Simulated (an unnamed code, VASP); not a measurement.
This is a calculation of CuO for the unnamed code.

File input.yaml:

```yaml
crystal:
  lattice:
    - [2.83632511, 0.0, 0.0]
    - [-1.41816255, 2.4563296, 0.0]
    - [0.0, 0.0, 2.76811278]
  atoms:
    - { symbol: Cu, position: [0.0, 0.0, 0.0] }
    - { symbol: O, position: [0.6666666667, 0.3333333333, 0.5] }
kpoints:
  mp_grid: { grid: [9, 9, 8] }
scf:
  occupations: { method: fermi_dirac, width: 0.05 }
hamiltonian:
  xc: pbesol
  pseudopotentials: { kind: all_electron, lapw: { basis_error: 0.002 } }
output:
  forces: true
  stress: true
relax:
  f_tol: 0.01
  max_steps: 60
  cell: {}
```

Potentials or basis: all-electron LAPW, scalar-relativistic.

Launch:

```console
$ dft run input.yaml --threads 1 --pin off --max-ram 3072MiB --backend cpu --events-out ev --progress --plain --runs-dir out
```

**Question.** Translate it to VASP 6.6.1. Potentials there: VASP PAW PBE potentials, release 64 (Cu, O).

**Answer.** As run (the cutoff follows the program's own potentials):

File INCAR:

```
PREC     = Accurate       # precision mode
ENCUT    = 600            # plane-wave cutoff, eV
EDIFF    = 1E-7           # SCF threshold, eV
ISMEAR   = -1             # smearing method
SIGMA    = 0.05           # smearing width, eV
LREAL    = False          # projectors in reciprocal space
LASPH    = True           # aspherical terms in the spheres
NELM     = 60             # most SCF steps
ALGO     = Normal         # electronic algorithm
ISIF     = 3              # what is computed and relaxed
LWAVE    = False          # write WAVECAR
LCHARG   = False          # write CHGCAR
GGA      = PS             # functional
IBRION   = 2              # ionic algorithm
NSW      = 80             # ionic steps
EDIFFG   = -0.01          # ionic threshold
```

Contents of KPOINTS:

```
Automatic mesh
0
Gamma
  9 9 8
```

POSCAR

```
CuO
1.0
    2.8363251100      0.0000000000      0.0000000000
   -1.4181625500      2.4563296000      0.0000000000
    0.0000000000      0.0000000000      2.7681127800
Cu O
1 1
Direct
    0.0000000000      0.0000000000      0.0000000000
    0.6666666667      0.3333333333      0.5000000000
```

Potentials or basis: VASP PAW PBE potentials, release 64 (Cu, O).

Command:

```console
$ cat potpaw_PBE.64/Cu/POTCAR potpaw_PBE.64/O/POTCAR > POTCAR
$ mpirun -np 1 vasp_std > vasp.out
```

Both were run:

|  | VASP | unnamed code | unnamed code less VASP |
| --- | --- | --- | --- |
| relaxed volume (Å³/atom) | 9.21 | 9.19 | -0.018 |
| relaxed cell length with the largest relative difference (Å) | 2.832 | 2.830 | -0.0019 |
| energy change over the relaxation (meV/atom) | -23 | -24 | -1.1 |

The unnamed code ran all-electron here, so the differences hold the error of VASP's frozen core and of both bases.

Caveats: the run has no spin polarisation; the PAW data sets were made with another functional, which shifts forces and pressure a little (VASP); an odd number of electrons without spin polarisation forces a metal (VASP); a magnetic or distorted state may lie lower (VASP); the k mesh is thin for a metal, which can move the energy by tens of meV per atom (unnamed code).

Run times:

|  | unnamed code | VASP |
| --- | --- | --- |
| wall time | 47 s | not given |
| run on | 1 thread | 1 core |
| processor | Arm Neoverse V2 | Intel Xeon Platinum 8488C (Sapphire Rapids) |
| launch command | `dft run input.yaml --threads 1 --pin off --max-ram 3072MiB --backend cpu --events-out ev --progress --plain --runs-dir out` | `mpirun -np 1 vasp_std > vasp.out` |

Each time is that of a single run on a host shared with other jobs, which can slow it. The unnamed code's time covers its whole relaxation, of 6 steps. The unnamed code was a development build.
